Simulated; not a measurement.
Cu Kα1 powder pattern (kinematic, no thermal factors).
```
2θ (°)  relative intensity  assignment
 21.65                 100       1 1 1
 42.15                  70       3 1 1
 44.12                  71       2 2 2
 51.41                  31       4 0 0
 56.41                  22       3 3 1
 68.58                  21       5 1 1
 75.66                  23       4 4 0
 79.80                  16       5 3 1
```

The pattern is computed from a structure relaxed with the program, DFT PBE, scalar-relativistic, plane waves, PAW. No spin polarisation. Its elements are C, Mo.

Problem. Give the structure.

Solution. Mo₂C.
Space group Fd-3m:1 (No. 227). a = 7.104 Å, b = 7.104 Å, c = 7.104 Å, α = 90.00°, β = 90.00°, γ = 90.00°
```json
{"atom": "Mo", "site": "16d", "symmetry": ".-3m", "x": "0.1250", "y": "0.6250", "z": "0.1250"}
{"atom": "C", "site": "8a", "symmetry": "-43m", "x": "0.5000", "y": "0.0000", "z": "0.5000"}
```

A pattern alone doesn't exclude other cells with like lines; this is the one computed.

Another cell of Mo2C relaxed alike, in Cm, lies 2.32 eV/atom lower, so this cell isn't the stable form at this level.

The structure comes from a generated guess; another structure or a mixture of phases may lie lower.

Wall time of the runs with 6 atoms in the input, where recorded: PBE single point, 35 s; PBE cell relaxation (2 runs), 25 s to 4.4 min each. They ran on one thread of Intel Xeon 6975P-C (Granite Rapids). This isn't a like-for-like benchmark. The hosts were shared, and the program was a development build.
